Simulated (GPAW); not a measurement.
## ZrO in GPAW: convergence with k mesh

Input of the first run (k mesh 2 × 2 × 2); the others differ in this setting and in those tied to it:

The input run.py:

```python
from ase.dft.bandgap import bandgap
from ase.io import read, write
from ase.units import GPa
from gpaw import GPAW, PW

atoms = read('POSCAR')

calc = GPAW(mode=PW(800),
            xc='PBE',
            kpts={'size': (2, 2, 2), 'gamma': True},
            occupations={'name': 'fermi-dirac', 'width': 0.05},
            nbands=19,
            convergence={'density': 1e-05, 'energy': 1e-05},
            maxiter=100,
            txt='gpaw.txt')
atoms.calc = calc
energy = atoms.get_potential_energy()
forces = atoms.get_forces()
stress = atoms.get_stress()
calc.write('gs.gpw')
write('result.traj', atoms)
print(f'Energy: {energy:.6f} eV')
print('Forces (eV/A):')
print(forces.round(4))
print('Stress (GPa):', (stress / GPa).round(3))
print('Fermi level:', round(calc.get_fermi_level(), 4), 'eV')
print(f'Gap: {bandgap(calc)[0]:.4f} eV, direct: {bandgap(calc, direct=True)[0]:.4f} eV')
```

POSCAR

```
ZrO
1.0
    1.8266398600     -2.9188492700      0.0000000000
    1.8266398600      2.9188492700      0.0000000000
    0.0000000000      0.0000000000      2.6199383700
Zr O
1 1
Direct
    0.0000000000      0.0000000000      0.0000000000
    0.5000000000      0.5000000000      0.0000000000
```

Potentials or basis: GPAW PAW data sets (gpaw-data 1.2.1), pw.

The run is started by

```sh
$ OMP_NUM_THREADS=1 python run.py
```

The cell was built by a generator and needn't be a form met in nature.

Hardware: 1 thread of Arm Neoverse V2 (shared host).

```csv
k mesh,"energy less the tightest run, at zero smearing (meV/atom)",pressure (GPa),SCF cycles,CPU time (s),peak memory (GiB)
2 × 2 × 2,-377.43,62.98,11,4.7,0.14
3 × 3 × 3,-105.38,57.69,11,5.5,0.14
4 × 4 × 4,17.14,56.88,10,11,0.15
5 × 5 × 5,66.20,59.34,10,14,0.15
6 × 6 × 6,57.25,63.62,10,23,0.17
7 × 7 × 8,-16.38,60.87,10,36,0.19
8 × 8 × 9,-10.12,59.78,10,48,0.21
9 × 9 × 11,13.76,60.33,10,66,0.24
11 × 11 × 13,0.00,61.48,10,110,0.32
```

Not settled before the last step: the energy (to 1 meV/atom), the pressure (to 0.1 GPa). Meshes of other sizes hit other points, so gaps and Fermi surfaces needn't settle smoothly. The tightest run that finished is the yardstick and may itself not be fully converged.

Caveat, for the tightest run too: the pressure on the cell as given is tens of GPa.
